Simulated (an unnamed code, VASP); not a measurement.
**SrTe: VASP beside the unnamed code**

```
Sr Te
1.0
     0.00000    3.72483    3.72483
     3.72483    0.00000    3.72483
     3.72483    3.72483    0.00000
Sr Te
1 1
Direct
  0.00000 0.00000 0.00000
  0.25000 0.25000 0.25000
```

Alike in both runs: task single point; functional r2SCAN; k mesh 3 × 3 × 3; no spin polarisation.

|  | VASP | unnamed code |
| --- | --- | --- |
| version | VASP 6.6.1 | unnamed code |
| potentials or method | VASP PAW PBE potentials, release 64 (Sr_sv, Te) | plane waves |
| plane-wave cutoff (eV) | 520 | 500 |
| occupations | gaussian, width 0.01 eV | fixed |
| valence electrons in the cell | 16 | 26 |

```csv
,VASP,unnamed code,unnamed code less VASP
gap on the k mesh at the Fermi level (eV),3.23,3.23,-0.004
pressure (GPa),0.1,0.0,-0.06
```

The two sets of potentials don't hold the same shells in valence.

Caveats: the k mesh is coarse (spacing up to 0.49 Å⁻¹), so the values aren't converged; the PAW data sets were made with another functional, which shifts forces and pressure a little (VASP); spin-orbit coupling is left out, which moves the levels of the heavy elements; an odd mesh through Γ misses points on the zone boundary, where band edges often lie. r2SCAN opens gaps a little over a GGA but as a rule still falls short of measured ones.

Cost of the runs:

- unnamed code: 0.93 s of wall time on 4 threads of an Arm Neoverse V2, started by `dft run input.yaml --threads 4 --pin off --max-ram 3686MiB --backend cpu --events-out ev --progress --plain --runs-dir out`.

Each time is that of a single run on a shared host, so it is rough. A time includes anything else that the run computed. The unnamed code was a development build.
